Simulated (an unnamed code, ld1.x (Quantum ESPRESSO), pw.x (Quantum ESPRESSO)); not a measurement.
What a changed setting does to a pw.x run (bcc Ta)

Potential: PAW, ld1.x (Quantum ESPRESSO) 7.5, PBEsol; core [Kr] 4d10 4f14, reference 5s2 5p6 5d3 6s2 6p0; waves: 5s (bound): rcut 1.60, rcutus 1.70 bohr; 6s (bound): rcut 1.60, rcutus 1.70 bohr; 5p (bound): rcut 1.85, rcutus 2.15 bohr; 6p (bound, empty): rcut 1.85, rcutus 2.15 bohr; 5d (bound): rcut 1.35, rcutus 1.70 bohr; 5d channel at 0.15 Ry: rcut 1.35, rcutus 1.70 bohr; local part: all-electron potential smoothed inside 1.70 bohr (lloc = -2); core correction: Bessel-smoothed model core, default radius (core density twice the valence density); augmentation: BESSEL, radius 1.40 bohr.

The reference run (k-mesh 14³, cutoffs 55/440 Ry, Fermi–Dirac 0.01 Ry, mixing_beta 0.4, conv_thr 1e-9, no spin) gives -0.35 GPa at 17.551 Å³/atom, where all-electron LAPW gives 1.56 GPa. This run, with its own iteration cap, changes electron_maxstep to 2, a wrong or extreme entry chosen on purpose.

```
&control
  calculation='scf', prefix='x', pseudo_dir='./', outdir='./tmp', tstress=.true., disk_io='none'
/
&system
  ibrav=0, nat=1, ntyp=1, ecutwfc=55, ecutrho=440, nbnd=14,
  occupations='smearing', smearing='fd', degauss=0.01
/
&electrons
  conv_thr=1e-09, mixing_beta=0.4, electron_maxstep=2
/
ATOMIC_SPECIES
Ta 1.0 Ta.UPF
CELL_PARAMETERS angstrom
  -1.63712042 1.63712042 1.63712042
  1.63712042 -1.63712042 1.63712042
  1.63712042 1.63712042 -1.63712042
ATOMIC_POSITIONS crystal
Ta 0.0000 0.0000 0.0000
K_POINTS automatic
14 14 14 0 0 0
```

```bash
pw.x < Ta.scf.in > Ta.scf.out
```

How does the run end?

It does not reach self-consistency within its iteration cap.

```
Message from routine setup:
     using ibrav=0 with symmetry is DISCOURAGED, use correct ibrav instead
     lattice parameter (alat)  =       5.3585  a.u.
     unit-cell volume          =     118.4400 (a.u.)^3
     number of electrons       =        13.00
     number of Kohn-Sham states=           14
     kinetic-energy cutoff     =      55.0000  Ry
     charge density cutoff     =     440.0000  Ry
     scf convergence threshold =      1.0E-09
     Exchange-correlation= SLA  PW   PSX  PSC
     number of k points=   104  Fermi-Dirac smearing, width (Ry)=  0.0100
     iteration #  1     ecut=    55.00 Ry     beta= 0.40
     total energy              =    -717.88272826 Ry
     estimated scf accuracy    <       0.04552056 Ry
     iteration #  2     ecut=    55.00 Ry     beta= 0.40
     total energy              =    -717.88121459 Ry
     estimated scf accuracy    <       0.01053236 Ry
     convergence NOT achieved after   2 iterations: stopping
     Message from routine punch:
     Nothing written, as per user request (disk_io='none')
```

The run took about 6.2 s on one core of a shared host (Neoverse-V1, 32 threads, 247 GiB, load 24).
